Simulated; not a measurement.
Theory: DFT PBE, scalar-relativistic, plane waves, PAW. All cells share a 420 eV cutoff and Γ-centred k meshes spaced at most about 0.3 Å⁻¹ (about 0.25 or finer for metals, 2π included). No spin polarisation.

Each guess is relaxed in cell and atoms at zero pressure, on a coarse mesh first where it starts far from rest and then on a converged one. The steps can't lower the symmetry of the start, but it can rise. Energies are static (0 K, no zero-point motion).

Two unrelaxed guesses for Hf₂Bi₂O:

A.

```cif
data_structure
_symmetry_space_group_name_H-M 'P4/mmm'
_symmetry_Int_Tables_number 123
_cell_length_a 4.3134
_cell_length_b 4.3134
_cell_length_c 6.7671
_cell_angle_alpha 90.000
_cell_angle_beta 90.000
_cell_angle_gamma 90.000
_cell_volume 125.91
loop_
_atom_site_label
_atom_site_type_symbol
_atom_site_symmetry_multiplicity
_atom_site_Wyckoff_symbol
_atom_site_fract_x
_atom_site_fract_y
_atom_site_fract_z
_atom_site_occupancy
Hf1 Hf 2 g 0.00000 0.00000 0.30999 1
Bi1 Bi 1 c 0.50000 0.50000 0.00000 1
Bi2 Bi 1 d 0.50000 0.50000 0.50000 1
O1 O 1 a 0.00000 0.00000 0.00000 1
```

B.

```cif
data_structure
_symmetry_space_group_name_H-M 'P-3m1'
_symmetry_Int_Tables_number 164
_cell_length_a 4.5708
_cell_length_b 4.5708
_cell_length_c 7.1706
_cell_angle_alpha 90.000
_cell_angle_beta 90.000
_cell_angle_gamma 120.000
_cell_volume 129.74
loop_
_atom_site_label
_atom_site_type_symbol
_atom_site_symmetry_multiplicity
_atom_site_Wyckoff_symbol
_atom_site_fract_x
_atom_site_fract_y
_atom_site_fract_z
_atom_site_occupancy
Hf1 Hf 2 d 0.33333 0.66667 0.64440 1
Bi1 Bi 2 d 0.33333 0.66667 0.25990 1
O1 O 1 a 0.00000 0.00000 0.00000 1
```

Question: Where do they end, and which end is lower?

Answer: B ends lower, by 0.37 eV/atom. A: P4/mmm at 25.2 Å³/atom → P4/mmm at 22.0 Å³/atom; B: P-3m1 at 25.9 Å³/atom → P-3m1 at 22.7 Å³/atom. Counting Bi or Hf atoms around O (for each partner element, those within 1.25 times its shortest distance or 1.15 times the sum of covalent radii, where it is the nearest in units of that sum or under 1.3; a plus sign parts groups by distance over the sum of covalent radii), the end of A has O 2+4 and the end of B has O 6. End of A. Conventional cell: a = 3.783 Å, c = 7.685 Å. Around Hf lie 1 O at 2.01 Å, 8 Bi at 3.24–3.35 Å and 5 Hf at 3.66–3.78 Å; around Bi on its first site lie 4 O at 2.67 Å, 8 Hf at 3.35 Å and 6 Bi at 3.78–3.84 Å; around O lie 2 Hf at 2.01 Å and 4 Bi at 2.67 Å; 1 more site not described. End of B. Conventional cell: a = 3.478 Å, c = 10.837 Å. Hf has 3 O at 2.31 Å, 3 Hf at 3.03 Å, 3 Bi at 3.11 Å and 6 Hf at 3.48 Å; around Bi lie 3 Hf at 3.11 Å and 6 Bi at 3.48 Å; around O lie 6 Hf at 2.31 Å.

Ends held by symmetry can be saddle points. These runs have no spin–orbit coupling, which can matter for Bi and Hf.
